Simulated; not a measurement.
# Transmission past a defect: Al wire along [110], 4 atoms a period, O placed on top of one Al

Aim: how much does this defect scatter, and at which energies?

Method: DFT PBE, plane waves, PAW; relaxation of a wire's period, in the first sound run; inputs show where later runs differ.

This is a report of a sequence of runs, with most program output left out.

## Step 1: Set-up

The cell holds 4 atoms: 4 Al. Cell: a = 10.840 Å, b = 9.657 Å, c = 2.857 Å, α = 90.0°, β = 90.0°, γ = 90.0°. Vacuum lies along a and b. The structure's axis is c.

## Step 2: The relaxed wire

Band widths follow the bond lengths, so the wire is relaxed first. The atoms and the third cell vector are free; the box across stays fixed as vacuum. A Fermi-Dirac smearing is set since the result may be a metal. The pressure printed is a third of the stress's trace over the whole box, vacuum included; only the stress along the axis is relaxed.

File input.yaml:

```yaml
crystal:
  lattice:
    - [10.84, 0.0, 0.0]
    - [0.0, 9.657, 0.0]
    - [0.0, 0.0, 2.856711396]
  atoms:
    - { symbol: Al, position: [0.313653137, 0.499985057, 0.0] }
    - { symbol: Al, position: [0.686346863, 0.499985057, 0.0] }
    - { symbol: Al, position: [0.5, 0.352076214, 0.5] }
    - { symbol: Al, position: [0.5, 0.6478939, 0.5] }
kpoints:
  mp_grid: { grid: [1, 1, 29] }
scf:
  occupations: { method: fermi_dirac, width: 0.05 }
hamiltonian:
  xc: pbe
relax:
  cell: { fix: [a, b, alpha, beta, gamma] }
  max_steps: 60
```

On the command line:

```console
$ dft run input.yaml --threads 4 --pin off --max-ram 16384MiB --backend cpu --events-out ev --progress --plain --runs-dir out
```

It took 8.3 s on 4 threads of Arm Neoverse V1, shared host; peak memory 0.51 GiB.

Relaxation path:

```
step  energy less that of the first step (eV)  largest force component (eV/Å)  pressure (GPa)  volume (Å³)
   1                                   0.0000                          0.2504           -1.41       299.05
   2                                  -0.2681                          0.0741           -0.74       284.45
   3                                  -0.3909                          0.2460           -0.25       269.86
   4                                  -0.1955                          1.4033            1.56       264.15
   5                                  -0.4005                          0.0557            0.00       269.10
   6                                  -0.4024                          0.0161           -0.03       269.77
   7                                  -0.4025                          0.0014           -0.02       269.88
  8*                                  -0.4015                          0.0015           -0.03       269.88
```

Relaxation steps marked * repeat the geometry before them on a plane-wave basis chosen anew for their cell, so energy and pressure can jump there. Relaxation step 4 was tried and not accepted.

The run keeps the 8 symmetry operations that it works with, so distortions that break them were not tested.

```
cell as run  before  after  change
      c (Å)   2.857  2.578  -9.8 %
```

The atoms that moved most (Å, along periodic axes as changes of fractional coordinates times the final cell, across vacuum about the mean position):

| atom | dx | dy | dz | length |
| --- | --- | --- | --- | --- |
| Al2 | 0.044 | 0.000 | 0.000 | 0.044 |
| Al1 | -0.044 | 0.000 | 0.000 | 0.044 |
| Al3 | 0.000 | 0.025 | 0.000 | 0.025 |
| Al4 | 0.000 | -0.025 | 0.000 | 0.025 |

Final coordinates:

```xyz
4
Lattice="10.8400 0.0000 0.0000 0.0000 9.6570 0.0000 0.0000 0.0000 2.5781" Properties=species:S:1:pos:R:3
Al    3.3558    4.8284    0.0000
Al    7.4842    4.8284    0.0000
Al    5.4200    3.4252    1.2891
Al    5.4200    6.2316    1.2891
```

Numbers from this step:

| Quantity | Value |
| --- | --- |
| energy at zero smearing | -2147.2530 eV |
| cell length along the wire | 2.578 Å |

The cell's length comes to 2.578 Å with spin left out.

## Step 3: Bands of the perfect wire

This step: DFT PBE, plane waves, PAW; channels and complex bands of a perfect wire.

At the relaxed period the Bloch states of the perfect wire are found at each energy: those that move forward count the open channels, and those that decay describe how a disturbance dies away inside the wire itself. An energy step of 0.035 eV is under the 0.039 eV that the program asks for its thermal average at 300 K.

File input.yaml:

```yaml
crystal:
  lattice:
    - [10.84, 0.0, 0.0]
    - [0.0, 9.657, 0.0]
    - [0.0, 0.0, 2.5781267298]
  atoms:
    - { symbol: Al, position: [0.309573755, 0.499985057, 0.0] }
    - { symbol: Al, position: [0.690426245, 0.499985057, 0.0] }
    - { symbol: Al, position: [0.5, 0.354680823, 0.5] }
    - { symbol: Al, position: [0.5, 0.645289291, 0.5] }
kpoints:
  mp_grid: { grid: [1, 1, 32] }
scf:
  occupations: { method: fermi_dirac, width: 0.05 }
hamiltonian:
  xc: pbe
output:
  transmission:
    e_range: [-1.26, 1.26]
    de: 0.035
    kmesh: [1, 1]
    reduced_basis: true
    leads: [[0, 0]]
basis:
  ecutwfc: "350 eV"
```

The job ended after 33 s (4 threads; peak memory 0.79 GiB).

This step gave:

* energy at zero smearing: -2147.2294 eV
* channels at the energy nearest the Fermi level, one spin: 6
* conductance of the lead as this run defines it: 5.330 G₀
* band gap: 0 eV

Table of open channels of the lead, one spin by energy, zero at the Fermi level:

energy (eV), open channels of the lead, one spin and a bar from the least value:
```
    -1.26       2.00 
    -1.19       2.00 
    -1.08       2.00 
    -1.01       2.00 
    -0.91       3.00 #####
    -0.84       3.00 #####
    -0.73       4.00 ##########
    -0.67       4.00 ##########
    -0.56       4.00 ##########
    -0.49       4.00 ##########
    -0.39       4.00 ##########
    -0.32       6.00 ####################
    -0.21       6.00 ####################
    -0.14       6.00 ####################
    -0.04       6.00 ####################
     0.00       6.00 ####################
     0.04       4.00 ##########
     0.14       4.00 ##########
     0.21       4.00 ##########
     0.32       5.00 ###############
     0.39       5.00 ###############
     0.49       5.00 ###############
     0.56       5.00 ###############
     0.67       5.00 ###############
     0.73       7.00 #########################
     0.84       8.00 ##############################
     0.91       8.00 ##############################
     1.01       8.00 ##############################
     1.08       8.00 ##############################
     1.19       8.00 ##############################
     1.26       7.00 #########################
```

The slowest values at each energy, most degenerate partners merged, listed up to 1.5 1/Å. The Im kz of the slowest decaying states by energy, zero at the Fermi level:

| energy (eV) | decay 1 (Å⁻¹) | decay 2 (Å⁻¹) | decay 3 (Å⁻¹) | decay 4 (Å⁻¹) |
| --- | --- | --- | --- | --- |
| -1.26 | 0.0356 | 0.0748 | 0.0789 | 0.309 |
| -1.16 | 0.0583 | 0.0725 | 0.0792 | 0.256 |
| -1.05 | 0.0633 | 0.0718 | 0.0811 | 0.188 |
| -0.94 | 0.0500 | 0.0720 | 0.0807 | 0.0811 |
| -0.84 | 0.0268 | 0.0781 | 0.0874 | 0.673 |
| -0.77 | 0.0750 | 0.0904 | 0.659 | 0.933 |
| -0.67 | 0.0682 | 0.0933 | 0.636 | 0.917 |
| -0.56 | 0.0577 | 0.0944 | 0.612 | 0.902 |
| -0.46 | 0.0408 | 0.0939 | 0.587 | 0.885 |
| -0.35 | 0.0917 | 0.561 | 0.869 | 0.875 |
| -0.24 | 0.0878 | 0.534 | 0.852 | 0.859 |
| -0.14 | 0.0819 | 0.505 | 0.835 | 0.842 |
| -0.04 | 0.0738 | 0.475 | 0.818 | 0.826 |
| 0.00 | 0.0704 | 0.464 | 0.812 | 0.820 |
| 0.04 | 0.0157 | 0.0667 | 0.453 | 0.806 |
| 0.14 | 0.0374 | 0.0521 | 0.419 | 0.788 |
| 0.24 | 0.0267 | 0.0450 | 0.382 | 0.769 |
| 0.35 | 0.0466 | 0.341 | 0.750 | 0.760 |
| 0.46 | 0.0434 | 0.294 | 0.731 | 0.742 |
| 0.56 | 0.0345 | 0.238 | 0.711 | 0.722 |
| 0.67 | 0.0104 | 0.163 | 0.690 | 0.702 |
| 0.77 | 0.669 | 0.682 | 0.700 | 0.878 |
| 0.84 | 0.654 | 0.668 | 0.686 | 0.867 |
| 0.94 | 0.631 | 0.646 | 0.665 | 0.851 |
| 1.05 | 0.608 | 0.624 | 0.644 | 0.834 |
| 1.16 | 0.583 | 0.601 | 0.621 | 0.817 |
| 1.26 | 0.0212 | 0.558 | 0.577 | 0.598 |

By hand: the program gives 3.9452 × 10^14 S/m² over the cell's cross-section of 104.68 Å² = 1.047 × 10^-18 m², so one cell conducts 4.130 × 10^-4 S. Divided by G0 = 2e²/h = 7.748 × 10^-5 S this is 5.33 G0, a resistance of 2.42 kΩ.

At the computed energy nearest the Fermi level there are 6 channels a spin, and the thermal average gives 5.33 G₀.

## Step 4: Relaxing the junction

This step: DFT PBE, plane waves, PAW; relaxation of a junction in a wire, ends held.

System of this step: Al wire along [110], 4 atoms a period, O placed on top of one Al. The cell holds 37 atoms: 36 Al and 1 O. Cell: a = 10.840 Å, b = 9.657 Å, c = 23.203 Å, α = 90.0°, β = 90.0°, γ = 90.0°. Regions: held atoms, 24 atoms (24 Al); free atoms, 13 atoms (12 Al and 1 O). Vacuum lies along a and b. The structure's axis is c.

13 atoms at the defect are free to relax, while 24 stay where the perfect wire has them, so that the ends still repeat as a lead. The cutoff is set under the files' recommended one to save time.

File input.yaml:

```yaml
crystal:
  lattice:
    - [10.84, 0.0, 0.0]
    - [0.0, 9.657, 0.0]
    - [0.0, 0.0, 23.2031405679]
  atoms:
    - { symbol: Al, position: [0.309573755, 0.499985057, 0.0] }
    - { symbol: Al, position: [0.690426245, 0.499985057, 0.0] }
    - { symbol: Al, position: [0.5, 0.354680823, 0.055555556] }
    - { symbol: Al, position: [0.5, 0.645289291, 0.055555556] }
    - { symbol: Al, position: [0.309573755, 0.499985057, 0.111111111] }
    - { symbol: Al, position: [0.690426245, 0.499985057, 0.111111111] }
    - { symbol: Al, position: [0.5, 0.354680823, 0.166666667] }
    - { symbol: Al, position: [0.5, 0.645289291, 0.166666667] }
[... 25 atom lines left out ...]
    - { symbol: Al, position: [0.690426245, 0.499985057, 0.888888889] }
    - { symbol: Al, position: [0.5, 0.354680823, 0.944444444] }
    - { symbol: Al, position: [0.5, 0.645289291, 0.944444444] }
    - { symbol: O, position: [0.13706453, 0.499971224, 0.444444444], spin: 0.4 }
magnetization:
  spin_polarized: true
kpoints:
  mp_grid: { grid: [1, 1, 2] }
scf:
  occupations: { method: fermi_dirac, width: 0.1 }
hamiltonian:
  xc: pbe
relax:
  constraints:
    - { sites: [0, 1, 2, 3, 4, 5, 6, 7, 8, 9, 10, 11, 24, 25, 26, 27, 28, 29, 30, 31, 32, 33, 34, 35] }
  f_tol: 0.06
  max_steps: 35
basis:
  ecutwfc: "350 eV"
```

It took 3.7 min on 4 threads; peak memory 3.5 GiB.

The steps of the relaxation:

```csv
step,energy less that of the first step (eV),largest force component (eV/Å)
1,0.0000,3.6782
2,-0.3893,2.3246
3,-0.4867,1.8537
4,-0.5701,0.3909
5,-0.7408,1.1061
6,-1.1385,1.9258
7,-1.7304,2.3570
8,-2.2780,0.8867
9,-2.4847,0.6084
10,-2.5795,0.1000
11,-2.5820,0.0355
12,-2.5757,0.1312
13,-2.5826,0.0663
14,-2.5826,0.0238
```

Relaxation step 12 was tried and not accepted.

The atoms that moved most (Å):

```csv
atom,dx,dy,dz,length
O37,0.787,-0.027,-1.233,1.462
Al19,0.167,-0.027,-0.008,0.169
Al20,0.157,0.021,-0.011,0.159
Al18,0.158,0.001,-0.008,0.158
Al15,0.135,0.002,-0.003,0.135
Al17,0.121,-0.022,0.030,0.127
Al16,0.124,-0.022,-0.003,0.126
Al22,0.109,0.006,0.015,0.111
```

The relaxed structure:

```cif
data_structure
_symmetry_space_group_name_H-M 'P 1'
_symmetry_Int_Tables_number 1
_cell_length_a 10.8400
_cell_length_b 9.6570
_cell_length_c 23.2031
_cell_angle_alpha 90.000
_cell_angle_beta 90.000
_cell_angle_gamma 90.000
_cell_volume 2428.95
loop_
_atom_site_label
_atom_site_type_symbol
_atom_site_fract_x
_atom_site_fract_y
_atom_site_fract_z
_atom_site_occupancy
Al1 Al 0.30957 0.49999 0.00000 1
Al2 Al 0.69043 0.49999 0.00000 1
Al3 Al 0.50000 0.35468 0.05556 1
Al4 Al 0.50000 0.64529 0.05556 1
Al5 Al 0.30957 0.49999 0.11111 1
Al6 Al 0.69043 0.49999 0.11111 1
Al7 Al 0.50000 0.35468 0.16667 1
Al8 Al 0.50000 0.64529 0.16667 1
Al9 Al 0.30957 0.49999 0.22222 1
Al10 Al 0.69043 0.49999 0.22222 1
Al11 Al 0.50000 0.35468 0.27778 1
Al12 Al 0.50000 0.64529 0.27778 1
Al13 Al 0.31166 0.49950 0.33336 1
Al14 Al 0.69696 0.49973 0.33310 1
Al15 Al 0.51245 0.35488 0.38875 1
Al16 Al 0.51140 0.64297 0.38875 1
Al17 Al 0.32074 0.49774 0.44575 1
Al18 Al 0.70503 0.50004 0.44408 1
Al19 Al 0.51536 0.35190 0.49967 1
Al20 Al 0.51450 0.64744 0.49953 1
Al21 Al 0.31693 0.50091 0.55641 1
Al22 Al 0.70053 0.50057 0.55620 1
Al23 Al 0.50391 0.35512 0.61098 1
Al24 Al 0.50426 0.64613 0.61098 1
Al25 Al 0.30957 0.49999 0.66667 1
Al26 Al 0.69043 0.49999 0.66667 1
Al27 Al 0.50000 0.35468 0.72222 1
Al28 Al 0.50000 0.64529 0.72222 1
Al29 Al 0.30957 0.49999 0.77778 1
Al30 Al 0.69043 0.49999 0.77778 1
Al31 Al 0.50000 0.35468 0.83333 1
Al32 Al 0.50000 0.64529 0.83333 1
Al33 Al 0.30957 0.49999 0.88889 1
Al34 Al 0.69043 0.49999 0.88889 1
Al35 Al 0.50000 0.35468 0.94444 1
Al36 Al 0.50000 0.64529 0.94444 1
O37 O 0.20963 0.49717 0.39132 1
```

This step gave:

| Property | Result |
| --- | --- |
| energy at zero smearing | -19893.9580 eV |

The largest force component on a free atom ends at 0.024 eV/Å, under the limit of 0.06. O ends nearest to Al at 1.74 Å and Al at 1.75 Å.

[end of part 1 of 2]

[Logs are printed without paths, hosts, clocks, repeated set-up lines and the standing remarks that a program may print on its own settings, such as how far it seeks lower states.]

[Hosts, paths, dates, database ids (printed as entryN), source tags and the programs' standing remarks are cut or masked in the printed files.]
